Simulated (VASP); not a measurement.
# NbSiN3: relaxation of cell and atoms with PBE

NbSiN3:

```
Nb Si N
1.0
     3.18273    0.00000    0.00000
    -1.59136    2.75632    0.00000
     0.00000    0.00000   11.53381
Nb Si N
2 2 6
Direct
  0.66667 0.33333 0.75000
  0.33333 0.66667 0.25000
  0.00000 0.00000 0.50000
  0.00000 0.00000 0.00000
  0.33333 0.66667 0.41256
  0.66667 0.33333 0.91256
  0.66667 0.33333 0.58744
  0.33333 0.66667 0.08744
  0.00000 0.00000 0.25000
  0.00000 0.00000 0.75000
```

The cell was built by a generator and needn't be a form met in nature.

- Program: VASP 6.6.1
- Task: relaxation of cell and atoms
- Functional: PBE
- Potentials or basis: VASP PAW PBE potentials, release 64 (Nb_sv, Si, N)
- Cutoff: 520 eV
- k mesh: 5 × 5 × 2
- Occupations: gaussian, width 0.15 eV
- Spin: no spin polarisation
- Further INCAR settings: PREC = Normal; LREAL = Auto; ALGO = Fast; EDIFF = 0.0001; IBRION = 2; EDIFFG = -0.08; NSW = 24; ISIF = 3

```
Relaxed volume                         : 11.18 Å³/atom
Relaxed cell                           : a = 3.252 Å, b = 3.252 Å, c = 12.210 Å, α = 90.00°, β = 90.00°, γ = 120.00°
Space group after relaxing (to 0.05 Å) : P6_3/mmc (No. 194)
Energy gained by relaxing              : 336.8 meV/atom
Ionic steps                            : 11
Pressure after relaxing                : 0.4 GPa
Largest force after relaxing           : 0.053 eV/Å
Band gap on the k mesh                 : none (metal or under the smearing width)
```

Forces on the atoms (eV/Å):
```
Nb   0.000  0.000  0.000
Nb   0.000  0.000  0.000
Si   0.000  0.000  0.000
Si   0.000  0.000  0.000
N    0.000  0.000  0.053
N    0.000  0.000  0.053
N    0.000  0.000 -0.053
N    0.000  0.000 -0.053
N    0.000  0.000  0.000
N    0.000  0.000  0.000
```

Stress tensor (GPa, compression positive):
```
0.16 0.00 0.00
0.00 0.16 0.00
0.00 0.00 0.79
```

Step by step:
| step | energy change (eV) | largest force (eV/Å) | pressure (GPa) | volume (Å³) |
| --- | --- | --- | --- | --- |
| 1 | 0.0000 | 7.3321 | 39.19 | 101.18 |
| 2 | 1.5930 | 1.6665 | -23.71 | 140.66 |
| 3 | -3.1971 | 0.7333 | -4.32 | 114.78 |
| 4 | -3.3044 | 0.4100 | -1.64 | 113.09 |
| 5 | -3.3455 | 0.0940 | 2.44 | 111.00 |
| 6 | -3.3467 | 0.0256 | 2.16 | 111.25 |
| 7 | -3.3464 | 0.0286 | 1.75 | 111.45 |
| 8 | -3.3521 | 0.0153 | -2.99 | 113.52 |
| 9 | -3.3665 | 0.0022 | -0.98 | 112.56 |
| 10 | -3.3665 | 0.0020 | -0.93 | 112.54 |
| 11 | -3.3683 | 0.0530 | 0.37 | 111.82 |

Final structure:
```
Nb Si N
1.0
     3.25189    0.00000    0.00000
    -1.62594    2.81622    0.00000
     0.00000    0.00000   12.20957
Nb Si N
2 2 6
Cartesian
  1.6259 0.9387 9.1572
  0.0000 1.8775 3.0524
  1.6259 2.8162 6.1048
  1.6259 2.8162 0.0000
  0.0000 1.8775 5.1912
  1.6259 0.9387 11.2960
  1.6259 0.9387 7.0184
  0.0000 1.8775 0.9136
  3.2519 0.0000 3.0524
  1.6259 2.8162 9.1572
```

Levels at points of the mesh, in eV from the Fermi level:
| k point | band 28 | band 29 | band 30 | band 31 | band 32 | band 33 | band 34 | band 35 | band 36 | band 37 |
| --- | --- | --- | --- | --- | --- | --- | --- | --- | --- | --- |
| (0.00, 0.00, 0.00) | -1.51 | -1.51 | -1.05 | -1.05 | 0.61 | 2.26 | 2.56 | 2.56 | 2.57 | 2.57 |
| (0.00, 0.00, 0.50) | -1.20 | -1.20 | -1.20 | -0.43 | -0.43 | 2.56 | 2.56 | 2.56 | 2.56 | 2.82 |

Run time: 2 min on 1 thread of Intel(R) Xeon(R) 6975P-C (Granite Rapids), on a shared host, peak memory 0.17 GiB.

Caveat: the k mesh is coarse (spacing up to 0.46 Å⁻¹), so the values aren't converged.
